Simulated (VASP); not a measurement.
# Settings for InP: Bader charges

InP, F-43m (no. 216), 2 atoms in the cell. PBE, Bader analysis of the density; PAW potentials In_d, P (PBE set). VASP 6.6.1.

Wanted: Bader charges within 0.02 e; Bader volumes within 2 %.

Bader charges: positive where electrons are lost; found after the run by Yu and Trinkle's weights, with regions from AECCAR0 + AECCAR2 (from CHGCAR where LAECHG is off, as in the naive input) and electrons from CHGCAR.

POSCAR:
```
InP
1.0
    0.0000000000      2.9305000000      2.9305000000
    2.9305000000      0.0000000000      2.9305000000
    2.9305000000      2.9305000000      0.0000000000
In P
1 1
Direct
    0.0000000000      0.0000000000      0.0000000000
    0.7500000000      0.7500000000      0.7500000000
```

The series start from Fine FFT grid: 64 × 64 × 64; Cutoff ENCUT (eV): 500; k mesh: 6 × 6 × 6; PREC: Accurate. Each series keeps the choices made before it, and each single choice may use up half of a tolerance.

## Fine FFT grid

| Fine FFT grid | Bader charges, largest deviation (e) | Bader volumes, largest deviation against the largest value | SCF iterations | Time (s) |
|---|---|---|---|---|
| 36 × 36 × 36 | 0.025 | 0.77 % | 12 | 3.5 |
| 48 × 48 × 48 | 0.015 | 0.49 % | 12 | 4.1 |
| 64 × 64 × 64 | 0.009 | 0.29 % | 12 | 4.7 |
| 96 × 96 × 96 | 0.003 | 0.11 % | 12 | 9.9 |
| 140 × 140 × 140 (reference) | 0.000 | 0 % | 12 | 24 |

Chosen: 64 × 64 × 64, the loosest value from which every tighter one stays within half of the tolerance.

## Cutoff ENCUT (eV)

| Cutoff ENCUT (eV) | Bader charges, largest deviation (e) | Bader volumes, largest deviation against the largest value | SCF iterations | Time (s) |
|---|---|---|---|---|
| 300 | 0.009 | 0.0035 % | 13 | 3.6 |
| 400 | 0.001 | 0.056 % | 12 | 4.1 |
| 500 | 0.000 | 0.0035 % | 12 | 4.7 |
| 700 (reference) | 0.000 | 0 % | 12 | 5.8 |

Chosen: 300.

## k mesh

| k mesh | Bader charges, largest deviation (e) | Bader volumes, largest deviation against the largest value | SCF iterations | Time (s) |
|---|---|---|---|---|
| 3 × 3 × 3 | 0.069 | 1.5 % | 13 | 2.7 |
| 5 × 5 × 5 | 0.012 | 0.26 % | 13 | 3.0 |
| 6 × 6 × 6 | 0.005 | 0.12 % | 13 | 3.6 |
| 8 × 8 × 8 | 0.001 | 0.025 % | 13 | 4.1 |
| 11 × 11 × 11 (reference) | 0.000 | 0 % | 13 | 5.5 |

Chosen: 6 × 6 × 6.

## PREC

| PREC | Bader charges, largest deviation (e) | Bader volumes, largest deviation against the largest value | SCF iterations | Time (s) |
|---|---|---|---|---|
| Accurate | 0.000 | 0 % | 13 | 3.6 |
| Normal | 0.000 | 0 % | 13 | 3.3 |

Chosen: Accurate; no other choice that stays within half of the tolerance saves 30 % of the time.

## All choices together

| Input | Bader charges, largest deviation (e) | Bader volumes, largest deviation against the largest value | Time (s) |
|---|---|---|---|
| pseudo valence density as the reference, default grid (naive) | 0.028 | 0.44 % | 2.6 |
| chosen settings | 0.012 | 0.18 % | 3.6 |
| reference settings throughout | 0.000 | 0 % | 33 |

The tolerance is met.

Values of the reference run: Bader charges: 0.8715, -0.8715 e; Bader volumes: 21.84, 28.49 Å³.

## The input

INCAR:
```
SYSTEM = InP
PREC = Accurate
ENCUT = 300
EDIFF = 1E-6
ISMEAR = 0
SIGMA = 0.02
LASPH = .True.
LREAL = .False.
ALGO = Normal
NELM = 120
LWAVE = .False.
LCHARG = .True.
NBANDS = 16
KPAR = 2
GGA = PE
LAECHG = .True.
LORBIT = 11
NGXF = 64
NGYF = 64
NGZF = 64
```

KPOINTS:
```
Automatic mesh
0
Gamma
  6 6 6
  0 0 0
```

Commands:
```
cat potpaw_PBE.64/In_d/POTCAR potpaw_PBE.64/P/POTCAR > POTCAR
mpirun -np 2 vasp_std > vasp.out
# then, outside VASP: Bader regions from AECCAR0 + AECCAR2, electrons from CHGCAR
```

Limits: the charges usually drift with the spacing of the fine grid, so the finest grid run can still be off by some thousandths to hundredths of an electron.

The chosen input took VASP 6.6.1 3.6 s on 2 cores (Intel Xeon 6975P-C (Granite Rapids)), a shared host.

## An input that fails: density file switched off

It ends without the result that was asked for.

Changes against the starting input:
```
- LCHARG = True
+ LCHARG = False
```
